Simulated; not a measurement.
All numbers below come from DFT PBE, scalar-relativistic, plane waves, PAW. Each cell gets a short relaxation within its symmetry: 420 eV, a coarse mesh through Γ, smearing of 0.2 eV, at most 16 steps to 0.08 eV/Å and 0.8 GPa. No spin polarisation. Energies are free energies per atom, good to about 0.1 eV/atom between metallic cells, end volumes are rough, and groups of ends are read at 0.1 Å.

Two unrelaxed guesses for Yb2Sn3:

A.

Space group P-62m (No. 189). a = 5.905 Å, b = 5.905 Å, c = 8.798 Å, α = 90.00°, β = 90.00°, γ = 120.00°
```json
{"atom": "Yb", "site": "1a", "symmetry": "-62m", "x": "0.0000", "y": "0.0000", "z": "0.0000"}
{"atom": "Yb", "site": "2d", "symmetry": "-6..", "x": "0.3333", "y": "0.6667", "z": "0.5000"}
{"atom": "Yb", "site": "1b", "symmetry": "-62m", "x": "0.0000", "y": "0.0000", "z": "0.5000"}
{"atom": "Sn", "site": "6i", "symmetry": "..m", "x": "0.5771", "y": "0.0000", "z": "0.1273"}
```

B.

Space group P4mm (No. 99). a = 4.194 Å, b = 4.194 Å, c = 7.901 Å, α = 90.00°, β = 90.00°, γ = 90.00°
```
atom  site  symmetry       x       y       z
  Yb    2c      2mm. 0.0000  0.5000  0.4930
  Sn    2c      2mm. 0.0000  0.5000  0.0124
  Sn    1b       4mm  0.5000  0.5000  0.2620
```

Question: Does the order of the two change on relaxation?

Answer: As given, B is lower by 0.26 eV/atom. Relaxed, A is lower by 0.39 eV/atom, so the order turns round. A goes from P-62m at 26.6 Å³/atom to P6/mmm at 29.0 Å³/atom and gains 1.34 eV/atom. B goes from P4mm at 27.8 Å³/atom to P4mm at 33.9 Å³/atom and gains 0.69 eV/atom. The closest pair in A goes from Sn–Sn at 2.24 Å to Sn–Sn at 3.05 Å. The closest pair in B goes from Yb–Sn at 2.78 Å to Sn–Sn at 3.06 Å. At the end: counting all near atoms (those within 1.25 times the shortest distance at each site; a plus sign parts nearer from farther groups; a slash parts the counts of unlike sites), A has Yb 6+6/12+2/20, Sn 7+2 and B has Yb 8, Sn 8.

The 4f shell of Yb is treated without a Hubbard U.

Time and hardware: of two of the runs behind this (PBE cell relaxation; inputs of 5 to 10 atoms), the shorter took 47 s of wall time and the longer 1.7 min, on one thread of Intel Xeon 6975P-C (Granite Rapids). Launch command: `dft run input.yaml --threads 1 --pin off --max-ram 2560MiB --backend cpu --events-out ev --progress --plain --runs-dir out`. The hosts were shared, and the program was a development build.
